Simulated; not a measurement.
**Structure optimisation: palladium, bcc**

Theory: DFT, BLYP, plane waves (420 eV) with PAW, scalar-relativistic. The PAW files were generated under PBE, with cores re-solved for the functional.

k-point mesh 14×14×14, Fermi-Dirac smearing 0.1 eV, no spin polarisation. Cell and atoms relax.

Starting structure:

```yaml
crystal:
  lattice:
    - [-1.543668153, 1.543668153, 1.543668153]
    - [1.543668153, -1.543668153, 1.543668153]
    - [1.543668153, 1.543668153, -1.543668153]
  atoms:
    - { symbol: Pd, position: [0.0, 0.0, 0.0] }
hamiltonian:
  xc: blyp
  pseudopotentials:
    kind: paw
    paw:
      Pd: "pseudopotentials/Pd.paw"
basis:
  ecutwfc: 420
  fft_grid_basis: typed
kpoints:
  mp_grid: { grid: [14, 14, 14], shift: [0, 0, 0] }
magnetization:
  spin_polarized: false
scf:
  occupations: { method: fermi_dirac, width: 0.1 }
relax:
  max_steps: 60
  f_tol: 0.01
  cell: {}
```

Q: What cell does the relaxation end in?

A: Im-3m with a = 3.208 Å; 16.50 Å³ per atom against 14.71 at the start (12.1 %).

Q: How much energy does the relaxation gain?

A: 101.4 meV per atom.

Path of the relaxation (the plane waves are chosen anew near the end, which can shift the energy a little):

| step | E − E(final) (meV/atom) | V (Å³/atom) | P (GPa) | max force (eV/Å) |
| --- | --- | --- | --- | --- |
| 0 | 101.40 | 14.714 | 20.55 | 0.000 |
| 1 | 6.02 | 16.972 | -3.49 | 0.000 |
| 2 | 0.87 | 16.603 | -0.82 | 0.000 |
| 3 | 0.57 | 16.501 | -0.02 | 0.000 |
| 4 | 0.00 | 16.501 | 0.03 | 0.000 |

The BLYP relaxation behind this took 3 s on 2 threads of Arm Neoverse V1. The host was shared, and the program was a development build.
